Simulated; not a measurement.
AlP:

```
Al P
1.0
     0.00000    2.82125    2.82125
     2.82125    0.00000    2.82125
     2.82125    2.82125    0.00000
Al P
1 1
Direct
  0.50000 0.50000 0.50000
  0.00000 0.00000 0.00000
```

The cell was built by a generator and needn't be a form met in nature.

| Property | Result |
| --- | --- |
| Program | unnamed code |
| Task | relaxation of cell and atoms |
| Functional | PBEsol |
| Potentials or basis | built-in PAW |
| Cutoff | 420 eV (not typed: the program's choice for these potentials) |
| k mesh | 8 × 8 × 8 |
| Occupations | fermi-dirac, width 0.05 eV |
| Spin | no spin polarisation |

At the start: volume 22.46 Å³/atom.

Question: Where does the relaxation end?

Answer: It ends after 6 steps and the volume is 15.94 Å³/atom (-29.0 %); space group Fm-3m (No. 225, to 0.05 Å).

The path:
```
step  energy change (eV)  largest force (eV/Å)  volume (Å³)
   1              0.0000                0.0000        44.91
   2             -0.6360                0.0000        38.66
   3             -0.9739                0.0000        33.01
   4             -0.9850                0.0000        31.47
   5             -0.9869                0.0000        31.89
   6             -0.9862                0.0000        31.89
```

Final structure:
```yaml
crystal:
  lattice:
    - [0.00000, 2.51690, 2.51690]
    - [2.51690, 0.00000, 2.51690]
    - [2.51690, 2.51690, 0.00000]
  atoms:
    - { symbol: Al, position: [0.50000, 0.50000, 0.50000] }
    - { symbol: P, position: [0.00000, 0.00000, 0.00000] }
```

Caveat: the volume moved by over 15 %; the plane-wave basis is chosen anew once the cell has moved, so the energies of steps on either side of that aren't comparable; the PAW data sets come from PBE, with cores solved anew for the run's functional, which leaves a small shift of forces and pressure.

Run time: the PBEsol cell relaxation behind this (2 atoms in its input) took 1.1 s of wall time on 2 threads of AMD EPYC 9R45 (Zen 5), with a peak memory of 0.37 GiB. Command: `dft run input.yaml --threads 2 --pin off --max-ram 5632MiB --backend cpu --events-out ev --progress --plain --runs-dir out`. The host was shared with other jobs. The program was a development build.
